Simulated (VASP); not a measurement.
**Mg2Si: work function with PBE**

The system is Mg2Si, a slab with vacuum.

```
Mg Si
1.0
     4.49676    0.00000    0.00000
    -2.24838    3.89431    0.00000
     0.00000    0.00000   23.17891
Mg Si
6 3
Direct
  0.00000 0.00000 0.31035
  0.33333 0.66667 0.38211
  0.66667 0.33333 0.45970
  0.00000 0.00000 0.54030
  0.33333 0.66667 0.61789
  0.66667 0.33333 0.68965
  0.66667 0.33333 0.33885
  0.33333 0.66667 0.50000
  0.00000 0.00000 0.66115
```

The cell was built by a generator and needn't be a form met in nature.

```yaml
Program: VASP 6.6.1
Task: work function
Functional: PBE
Potentials_or_basis: VASP PAW PBE potentials, release 64 (Mg, Si)
Cutoff: 520 eV
k_mesh: 7 × 7 × 1
Occupations: gaussian, width 0.03 eV
Spin: no spin polarisation
Dipole_correction: yes
Further_INCAR_settings: ALGO = Fast; EDIFF = 1e-06
```

- Largest force: 0.005 eV/Å
- Band gap on the k mesh: 0.61 eV, indirect (least direct gap 1.32 eV)
- Ionisation potential of the upper face: 3.35 eV

Forces in eV/Å, atoms in the order of the input:
```
Mg   0.000  0.000 -0.002
Mg   0.000  0.000  0.000
Mg   0.000  0.000 -0.005
Mg   0.000  0.000  0.005
Mg   0.000  0.000  0.000
Mg   0.000  0.000  0.002
Si   0.000  0.000  0.005
Si   0.000  0.000  0.000
Si   0.000  0.000 -0.005
```

Levels at points of the mesh, in eV from the valence-band top:
```
           k point  band 9  band 10  band 11  band 12  band 13  band 14  band 15  band 16
(0.00, 0.00, 0.00)   -0.27    -0.27     0.00     0.00     1.32     1.60     2.00     2.37
```

Wall time 58 s on 2 MPI ranks on Intel(R) Xeon(R) Platinum 8559C (Emerald Rapids), on a shared host, peak memory 0.51 GiB a rank.

As with any semilocal functional, this PBE gap is likely too small.
